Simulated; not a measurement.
Here is a calculation.

The input input:

```
crystal:
  lattice:
    - [3.16491, 0.0, 0.0]
    - [0.0, 3.16491, 0.0]
    - [0.0, 0.0, 3.16491]
  atoms:
    - { symbol: Ti, position: [0.5, 0.5, 0.5] }
    - { symbol: Mo, position: [0.0, 0.0, 0.0] }
hamiltonian:
  xc: pbe0
  pseudopotentials: { kind: paw_fr }
magnetization:
  noncollinear: true
  spin_orbit: true
kpoints:
  mp_grid: { grid: [4, 4, 4] }
scf:
  occupations: { method: fermi_dirac, width: 0.05 }
output:
  forces: true
  stress: true
  eigenvalues: true
```

(1) What does it give for the pressure?

(2) What does it give for the band gap on the k mesh?

Results:

(1) -5.4 GPa.

(2) none (metal or under the smearing width).

Caveat: the k mesh is coarse (spacing up to 0.50 Å⁻¹), so the values aren't converged, least of all with exact exchange; the PAW data sets come from PBE, with cores solved anew for the run's functional, which leaves a small shift of forces and pressure; the thresholds are loose for stress.

The PBE0 single point with spin-orbit coupling behind this (2 atoms in its input) took 93 s on one NVIDIA H100 GPU, with 2 threads of AMD EPYC 7R13 (Zen 3). The host was shared, and the program was a development build.
